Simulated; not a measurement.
Formation energy of HgO in the NiAs-type structure

Method: PBE, scalar-relativistic; no spin polarisation; PAW, 420 eV, Γ-centred 12×12×6 mesh, 0.05 eV Gaussian smearing. The datasets are the program's generated set soft_2.

The start was a prototype's sites filled with these elements. The Crystallography Open Database lists the compound in space groups Imm2, Pnma, so this is a trial structure.

The structure is hexagonal, space group P6_3/mmc (No. 194). Conventional cell: a = 3.434 Å, b = 3.434 Å, c = 5.959 Å, α = 90.00°, β = 90.00°, γ = 120.00°. Hg (site symmetry -3m) has 6 O at 2.48 Å as nearest neighbours. O (site symmetry -6m2) has 6 Hg at 2.48 Å as nearest neighbours. (Neighbours are counted to 15 % beyond the shortest distance.)

The elements were computed in their standard states (gases as isolated molecules) with the same datasets, cutoff and functional. Absolute energies hang on the potentials; compare differences alone.

Energy of the relaxed cell (4 atoms, smearing extrapolated to zero): -28757.049 eV. Elements, in eV/atom: Hg -13813.443, O -564.968.

What is the formation energy?

[-28757.049 − (2 × -13813.443 + 2 × -564.968)] / 4 = -0.06 eV/atom, or -5 kJ per mole of atoms.

The value is for 0 K, without zero-point energy and without any correction for the binding of gas molecules. Uncorrected semilocal values for oxides, chalcogenides and halides often miss by tenths of an eV an atom. A negative value shows stability against the elements alone, not against other compounds or structures.

Scalar-relativistic only: spin–orbit splittings of the heavy atoms' levels are missing.

The PBE single point behind this (4 atoms in its input) took 26 s of wall time on 2 threads of Arm Neoverse V2, with a peak memory of 0.51 GiB. The command was `dft run input.yaml --threads 2 --pin off --max-ram 2662MiB --backend cpu --events-out ev --progress --plain --runs-dir out`. The host was shared, and the program was a development build.
